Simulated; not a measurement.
**CuS in the zincblende structure**

The computed numbers are results of r²SCAN, scalar-relativistic (collinear spin) in a plane-wave PAW code at 500 eV, Γ-centred 12×12×12 mesh, 0.05 eV Gaussian smearing. The datasets are the program's generated set soft_2.

```
Cu S
1.0
     0.00000    2.58231    2.58231
     2.58231    0.00000    2.58231
     2.58231    2.58231    0.00000
Cu S
1 1
Direct
  0.00000 0.00000 0.00000
  0.25000 0.25000 0.25000
```

This is a trial structure; measured cells of the compound in the Crystallography Open Database are in space groups Cmcm, P63/mmc.

The cell is relaxed to zero pressure at this level.

```yaml
Space_group: F-43m (No. 216)
Volume: 17.22 Å³/atom
Magnetic_state: non-magnetic
Site_spin_moments: none
Formation_energy_from_the_elements_0_K_uncorrected: -0.28 eV/atom
Bulk_modulus_Birch–Murnaghan: 93 GPa
Pressure_derivative_B0′: 4.6
```

Task: Fill in the Bader charges (r²SCAN).

Result: Cu 0.66; S -0.66 e.

Task: What does r²SCAN give for the band gap?

Result: zero (metallic).

With 25 valence electrons in the calculation's cell and no magnetic order, the bands, two electrons each, can't all be full or empty: band theory demands a metal. (Only strong correlation, outside this picture, could make a Mott insulator of it.)

Cost: 6 of the runs behind this (inputs of 2 atoms) needed 18 to 41 s of wall time each (median 19 s), on 2 threads of Arm Neoverse V2. Launch command: `dft run input.yaml --threads 2 --pin off --max-ram 2662MiB --backend cpu --events-out ev --progress --plain --runs-dir out`. The hosts were shared with other jobs. The program was a development build.
